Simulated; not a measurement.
## Computed against measured: atomisation enthalpy at 298 K

8 molecules with oxygen; the atomisation enthalpy at 298 K in kJ/mol, computed less measured. Shapes, held fixed at every level: PBE0-D4/def2-TZVP. Flexible molecules stand in one conformer, not always the lowest. Thermal terms are harmonic and unscaled (PBE0-D4/def2-TZVP); the spin-orbit lowering of the free atoms is taken from their spectra. Programs: an electronic-structure code. Measured values: Active Thermochemical Tables, CRC Handbook of Chemistry and Physics, NIST-JANAF tables.

Levels: A = HF/def2-SVP; B = PBE0-D4/def2-TZVPP; C = r2SCAN0-D4/def2-TZVPP.

```
                   molecule  from tabulated heats      A    B    C
           H2O2 (SMILES OO)                  1070   -570  -27  -70
  SO2F2 (sulfuryl fluoride)                  1693  -1110  -18  -91
       H3NO (hydroxylamine)                  1419   -642  -15  -67
     C2H3IO (acetyl iodide)                  2570   -814  +19  -53
C3H4O3 (ethylene carbonate)                  4279  -1345  +41  -89
     C4H6O2 (vinyl acetate)                  4988  -1417  +36  -87
 C4H9NO (dimethylacetamide)                  5779  -1617  +45  -81
C4H10OS (diethyl sulfoxide)                  5779  -1706  +19  -74
```

(1) Which level does best on this set, which worst, and which err to one side?

Answers

(1) 
| level | kind | mean error | mean absolute error | worst case |
| --- | --- | --- | --- | --- |
| HF/def2-SVP | Hartree–Fock | -1152.6 | 1152.6 | C4H10OS |
| PBE0-D4/def2-TZVPP | global hybrid | +12.5 | 27.5 | C4H9NO |
| r2SCAN0-D4/def2-TZVPP | global hybrid | -76.5 | 76.5 | SO2F2 |

On this set PBE0-D4/def2-TZVPP has the smallest mean absolute error and HF/def2-SVP the largest. HF/def2-SVP is too low in 8 of 8; r2SCAN0-D4/def2-TZVPP is too low in 8 of 8. The heats of C2H3IO come from older tables and can be uncertain by 10 kJ/mol or more. The molecules' own spin-orbit binding is left out, so errors for heavy halides read too negative. The tabulated value of SO2F2 is in doubt (older tables, estimates, or at odds with other calculations) and kept here. Over the 7 molecules whose values aren't doubted the mean absolute errors are A 1158.7; B 28.9; C 74.4. For HF/def2-SVP the error grows with the size of the molecule. Hartree–Fock lacks correlation and underbinds. For atoms past krypton def2 sets carry core potentials with scalar relativity. The set is small.

Timing: 32 timed runs behind this (inputs of 4 to 16 atoms) took 0.2 s to 5.4 min of wall time each (median 5.7 s), on 2 to 4 threads of AMD EPYC 7R13 or Arm Neoverse V1 (where recorded), plus one NVIDIA H100 GPU for 8 of the runs. Of these: PBE0-D4/def2-TZVPP single point (8 runs), 0.45 to 11 s each on 2 to 4 threads, plus one NVIDIA H100 GPU for 2 of the runs; r2SCAN0-D4/def2-TZVPP single point (8 runs), 0.85 to 10 s each on 2 to 4 threads, plus one NVIDIA H100 GPU for 2 of the runs; PBE0-D4/def2-TZVP vibrational analysis (8 runs), 4 s to 5.4 min each on 2 to 4 threads, plus one NVIDIA H100 GPU for 2 of the runs. Each time covers all that its run computed. Some hosts and some GPUs were shared with other jobs. The program was a development build.
